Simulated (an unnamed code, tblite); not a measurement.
# KCdF₃ with GFN2-xTB from a Python script

These are simulated results from tblite 0.8.0, not measurements. The cell was built from a prototype and was relaxed with r2SCAN in plane waves (unnamed code). It may be hypothetical. All runs are without spin polarisation.

Space group Pm-3m (No. 221), cubic; a = 4.386 Å in the conventional setting, 16.87 Å³ an atom. K is surrounded by 12 F at 3.10 Å; Cd is surrounded by 6 F at 2.19 Å; F is surrounded by 2 Cd at 2.19 Å and 4 K at 3.10 Å.

tblite solves periodic systems at the zone centre alone, so the script builds a cluster of 2×2×2 conventional cells (40 atoms), which folds in a coarse mesh of k points.

Input script:

```python
import json
from ase import Atoms
from ase.build import make_supercell
from ase.units import Bohr, GPa, Hartree
from tblite.interface import Calculator

atoms = Atoms(['K', 'Cd', 'F', 'F', 'F'],
              cell=[[4.38571063, 0.0, 0.0], [0.0, 4.38571063, 0.0], [0.0, 0.0, 4.38571063]],
              scaled_positions=[[0.0, 0.0, 0.0], [0.5, 0.5, 0.5], [0.5, 0.5, 0.0], [0.5, 0.0, 0.5], [0.0, 0.5, 0.5]],
              pbc=True)
cluster = make_supercell(atoms, [[2, 0, 0], [0, 2, 0], [0, 0, 2]])
calc = Calculator('GFN2-xTB', cluster.numbers, cluster.positions / Bohr, lattice=cluster.cell[:] / Bohr, periodic=cluster.pbc)
calc.set('temperature', 0.02 / Hartree)
calc.set('max-iter', 150)
res = calc.singlepoint()
levels = res.get('orbital-energies') * Hartree
nv = round(res.get('orbital-occupations').sum() / 2)
cells = len(cluster) // len(atoms)
out = {'energy_per_cell': res.get('energy') * Hartree / cells, 'homo': levels[nv - 1], 'lumo': levels[nv],
       'stress': (-res.get('virial') * Hartree / cluster.get_volume() / GPa).tolist(), 'charges': res.get('charges')[:len(atoms)].tolist(), 'electrons': 2 * nv / cells}
json.dump(out, open('results.json', 'w'))
for key, value in out.items():
    print(key, value)
```

Command: `python run.py`.

What it printed:

```
------------------------------------------------------------
  cycle        total energy    energy error   density error
------------------------------------------------------------
      1     -117.3465856178  -1.1738017E+02   3.6874403E-01
      2     -120.2308187699  -2.8842332E+00   1.6785075E-01
      3     -120.1023053319   1.2851344E-01   1.1775457E-01
      4     -121.0458590025  -9.4355367E-01   5.1427029E-02
      5     -120.9862609218   5.9598081E-02   4.7903553E-02
      6     -121.1316088412  -1.4534792E-01   6.5744475E-03
      7     -121.1345693191  -2.9604779E-03   6.2929739E-04
      8     -121.1344615581   1.0776095E-04   1.2429979E-03
      9     -121.1345746811  -1.1312302E-04   1.1593320E-04
     10     -121.1345752761  -5.9496080E-07   6.6136420E-05
     11     -121.1345753977  -1.2165327E-07   5.3190315E-05
     12     -121.1345755784  -1.8066170E-07   2.3537150E-05
     13     -121.1345756150  -3.6645417E-08   5.4001148E-06
------------------------------------------------------------

energy_per_cell -412.02996224486765
homo -13.909173101267905
lumo -10.944138277028186
stress [[10.641007010809496, 5.152054383783452e-06, 5.1523716329613235e-06], [5.152054383861921e-06, 10.641007010809298, 5.15357692090946e-06], [5.152371632907688e-06, 5.153576920870791e-06, 10.641007010812894]]
charges [0.7656875624418221, 0.40989682119849, -0.3918615333113298, -0.3918615333099249, -0.39186153331015006]
electrons 24.0
```

The cycle table is in hartree for the whole cluster, and the lines after it are in eV (the energy for one cell). The printed stress is in GPa and positive in compression, and the pressure is its mean diagonal.

GFN2-xTB gives a gap of 2.97 eV. On the same cell, plane-wave PBE (unnamed code, 6×6×6 k points and the special points) gives a gap of 3.12 eV and r2SCAN a gap of 3.84 eV; on shared hosts these took about 3.3 and 7.9 core-seconds on the 5-atom cell. Semilocal gaps usually lie below measured ones. xTB was fitted to molecules, so gaps, charges and pressures of solids can be far off, and the gap also depends on the size of the cluster.

The same script was run on cells scaled at fixed shape and fractional coordinates:

| volume (Å³/atom) | energy (meV/atom) | pressure (GPa, positive in compression) | gap (eV) |
| --- | --- | --- | --- |
| 14.85 | 161.9 | 15.29 | 3.62 |
| 15.86 | 73.6 | 12.74 | 3.28 |
| 16.87 | 0.0 | 10.64 | 2.97 |
| 17.88 | -61.6 | 8.86 | 2.67 |
| 18.90 | -112.6 | 7.32 | 2.40 |

The minimum lies beyond the largest of these volumes.

xTB was fitted mostly to molecules, and a small cluster samples few k points, so gaps, pressures and kinks along a curve can be far from a solid's.

Spin-orbit coupling is left out.
